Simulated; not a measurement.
# MoW: the cost of one run

Program: an electronic-structure code. Level of theory: DFT PBE, scalar-relativistic, plane waves, PAW. These are calculated values, not measurements.

## Step 1: Starting point

The structure is orthorhombic, space group Fmmm (No. 69). Conventional cell: a = 4.542 Å, b = 5.485 Å, c = 6.894 Å, α = 90.00°, β = 90.00°, γ = 90.00°. Around Mo (site symmetry mmm) lie 2 W at 2.27 Å. W (site symmetry mmm) is surrounded by 2 Mo at 2.27 Å.

As a file:

```xyz
2
Lattice="0.0000 2.7425 3.4470 2.2708 0.0000 3.4470 2.2708 2.7425 0.0000" Properties=species:S:1:pos:R:3 pbc="T T T"
Mo    2.2708    2.7425    3.4470
W     0.0000    0.0000    0.0000
```

Recipe of the guess: random cell by space group and Wyckoff sites (Fmmm, No. 69). Lengths come from tabulated atomic sizes and are only a guess.

## Step 2: A first look at the guess

File input.yaml:

```yaml
crystal:
  lattice:
    - [0.0, 2.74245388, 3.44699104]
    - [2.27080362, 0.0, 3.44699104]
    - [2.27080362, 2.74245388, 0.0]
  atoms:
    - { symbol: Mo, position: [0.5, 0.5, 0.5] }
    - { symbol: W, position: [0.0, 0.0, 0.0] }
basis:
  ecutwfc: 420
kpoints:
  mp_grid: { grid: [6, 6, 6] }
hamiltonian:
  xc: pbe
scf:
  occupations: { method: gaussian, width: 0.1 }
  lower_state_search: "off"
output:
  forces: true
  stress: true
  eigenvalues: true
```

The run is started by

```bash
> dft run input.yaml --threads 1 --pin off --max-ram 2560MiB --backend cpu --events-out ev --progress --plain --runs-dir out
```

**Question.** How long does this run take on 1 thread of Arm Neoverse V1, shared host, and how much memory does it need?

About 2.1 s, with a peak of 0.32 GiB.
